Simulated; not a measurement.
# LaP$_{5}$ in the program, molecular dynamics

input.yaml:

```yaml
crystal:
  lattice:
    - [6.296732, -1.260357, -0.106217]
    - [-0.570061, 6.302704, -0.332849]
    - [-0.179608, -1.137858, 7.340003]
  atoms:
    - { symbol: P, position: [0.17719, 0.167048, 0.197703] }
    - { symbol: P, position: [0.455617, 0.039466, 0.487417] }
    - { symbol: La, position: [0.17249, 0.297517, 0.817989] }
    - { symbol: La, position: [0.644742, 0.16287, 0.077889] }
    - { symbol: P, position: [0.530475, 0.661246, 0.32372] }
    - { symbol: P, position: [0.96419, 0.67546, 0.211967] }
    - { symbol: P, position: [0.752712, 0.90856, 0.660026] }
    - { symbol: P, position: [0.764488, 0.516617, 0.693198] }
    - { symbol: P, position: [0.0872, 0.789783, 0.570616] }
    - { symbol: P, position: [0.128502, 0.819261, 0.931723] }
    - { symbol: P, position: [0.409763, 0.733289, 0.718069] }
    - { symbol: P, position: [0.932866, 0.047825, 0.41304] }
kpoints:
  mp_grid: { grid: [3, 3, 2] }
magnetization:
  spin_polarized: true
  initial_magnetization: 7
scf:
  occupations: { method: fermi_dirac, width: 0.1 }
  max_iter: 100
hamiltonian:
  pseudopotentials: { kind: paw }
  xc: pbe
basis:
  ecutwfc: 420
md:
  timestep: 1.0
  n_steps: 8
  ensemble: nvt_langevin
  temperature: 100.0
  initial_velocities: maxwell_boltzmann
  seed: 549534
```

Run with:

```bash
dft run input.yaml --threads 2 --pin off --max-ram 2560MiB --backend cpu --events-out ev --progress --plain --runs-dir out
```

Origin of the cell: a disordered cell, so it need not be a known compound.

Output (shortened):

```
Warning: md: disabling space-group detection — thermal motion breaks the input geometry's symmetry, so no spatial operation reduces the k-mesh or symmetrises the density; time reversal is kep […]
Pseudopotentials: kind: paw
Pseudopotential: P, paw, valence charge 5, recommended cutoff 420 eV (normal), P.paw
Pseudopotential: La, paw, valence charge 11, recommended cutoff 420 eV (normal), La.paw
Functional definition: PBE
  exchange = pbe_x(kappa = kappa, mu = beta*pi^2/3)
  correlation = pbe_c(beta = beta)
Crystal: 12 atoms, lattice volume = 283.376 Å³
Basis set: ecut = 420 eV, 5549 PW (Γ), exchange–correlation on 90×90×100 points (8 copies of the dense FFT grid, shifted against one another)
Bands: 52, of which v1, the nominal top of the filled ones, is band 36 counted from 1 (35 counted from 0)
Symmetry: 1 space group operations
k-points: 10 of 18 (time reversal used)
[… 5 lines left out …]
Initial density: superposition of atomic densities (chi_scale 0.1, normalization cell, long waves kept (reshape's long-wave potential 0.07 eV rms))
Starting moments: Σ|m| = 7 μB on 12 of 12 sites
Functional: x = pbe(κ = 0.804, μ = 0.219515), c = pbe(β = 0.066725)
SCF iter   1: F=—  HF=-20056.806259 eV  Δρ=9.70e-2  dr2=1.01e2  dr2_m=4.35e0  M=7.000 μB ∫|m|=7.000 μB
SCF iter   2: F=—  HF=-20053.290353 eV  Δρ=3.43e-2  dr2=5.89e0  dr2_m=8.53e-1  M=2.017 μB ∫|m|=2.017 μB  defer=3
SCF iter   3: F=—  HF=-20053.595819 eV  Δρ=2.44e-2  dr2=3.15e0  dr2_m=4.47e-1  M=1.647 μB ∫|m|=1.647 μB  defer=114
SCF iter   4: F=—  HF=-20054.324772 eV  Δρ=3.65e-3  dr2=2.12e-1  dr2_m=5.88e-3  M=0.542 μB ∫|m|=0.546 μB  defer=117
SCF iter   5: F=—  HF=-20054.353345 eV  Δρ=2.43e-3  dr2=8.59e-2  dr2_m=4.32e-3  M=0.216 μB ∫|m|=0.228 μB  defer=7
[… 5 lines left out …]
SCF iter  11: F=—  HF=-20054.360484 eV  Δρ=1.72e-5  dr2=7.62e-6  dr2_m=9.35e-8  M=-0.001 μB ∫|m|=0.001 μB  defer=7
SCF iter  12: F=—  HF=-20054.360488 eV  Δρ=9.21e-6  dr2=2.52e-6  dr2_m=1.89e-8  M=-0.001 μB ∫|m|=0.001 μB  defer=7
SCF iter  13: F=—  HF=-20054.360488 eV  Δρ=2.19e-6  dr2=7.17e-8  dr2_m=3.25e-9  M=-0.000 μB ∫|m|=0.000 μB  defer=7
SCF iter  14: F=—  HF=-20054.360488 eV  Δρ=1.29e-6  dr2=3.88e-8  dr2_m=5.66e-10  M=-0.000 μB ∫|m|=0.000 μB  defer=7
SCF iter  15: F=-20054.360488 eV  HF=-20054.360488 eV  Δρ=5.69e-7  dr2=1.04e-8  dr2_m=4.72e-11  M=-0.000 μB ∫|m|=0.000 μB
md step     0: t =     0.00 fs  T =    91.7 K  F+E_penalty+E_count = -20054.360488 eV  E_kin = 0.142186 eV  (15 SCF iters)
md step     1: t =     1.00 fs  T =    86.5 K  F+E_penalty+E_count = -20054.352200 eV  E_kin = 0.134213 eV  (6 SCF iters)
md step     2: t =     2.00 fs  T =    84.3 K  F+E_penalty+E_count = -20054.345898 eV  E_kin = 0.130707 eV  (6 SCF iters)
md step     3: t =     3.00 fs  T =    89.4 K  F+E_penalty+E_count = -20054.341615 eV  E_kin = 0.138622 eV  (6 SCF iters)
md step     4: t =     4.00 fs  T =    94.0 K  F+E_penalty+E_count = -20054.339378 eV  E_kin = 0.145755 eV  (7 SCF iters)
md step     5: t =     5.00 fs  T =    99.8 K  F+E_penalty+E_count = -20054.339843 eV  E_kin = 0.154822 eV  (6 SCF iters)
md step     6: t =     6.00 fs  T =    95.2 K  F+E_penalty+E_count = -20054.342612 eV  E_kin = 0.147642 eV  (6 SCF iters)
md step     7: t =     7.00 fs  T =    93.8 K  F+E_penalty+E_count = -20054.347784 eV  E_kin = 0.145571 eV  (6 SCF iters)
md step     8: t =     8.00 fs  T =    97.7 K  F+E_penalty+E_count = -20054.355737 eV  E_kin = 0.151599 eV  (6 SCF iters)
the starting moments were not kept: the SCF closed with an absolute magnetisation of 1.4e-5 μB, where they sum to 7 μB in size (12 sites). That is at most 0.1 of that sum. Measured as dr2_m m […]
SCF 9 converged in 6 iterations: F = -20054.355737 eV  dr2 = 2.66e-8
NSCF: frozen V_eff on 10 k-points
the band table was solved once a step of the walk had ended and its energy, with any forces and stress, was formed, with the checks that follow a solve (5265 applications of the Hamiltonian). They found nothing against the state; […]
[… 31 lines left out …]
  atom   5  P      0.078142     0.308005    -0.001762
  atom   6  P     -0.460137     0.379019     0.457901
  atom   7  P     -0.926145    -0.170344     0.657612
  atom   8  P      0.313958    -0.118108     0.288051
  atom   9  P      0.831696    -0.222245    -0.179311
  atom  10  P     -0.491503     0.066963     0.352143
  atom  11  P     -0.246116    -0.006349     0.229421
  atom  12  P      0.042591     0.318234    -1.516999
  max |Σ_I F_I| component: 2.17e-5 eV/Å
--- MD trajectory: 8 steps, t = 0.0 → 8.0 fs ---
  final state: T = 97.7 K   F+E_penalty+E_count = -20054.355737 eV   E_kin = 0.151599 eV
```

Self-consistency was reached.

The input was spoiled on purpose: an impossible spin.

It ran for 320 s of wall time on 2 CPU thread(s) of a shared host, from the program's own first density.
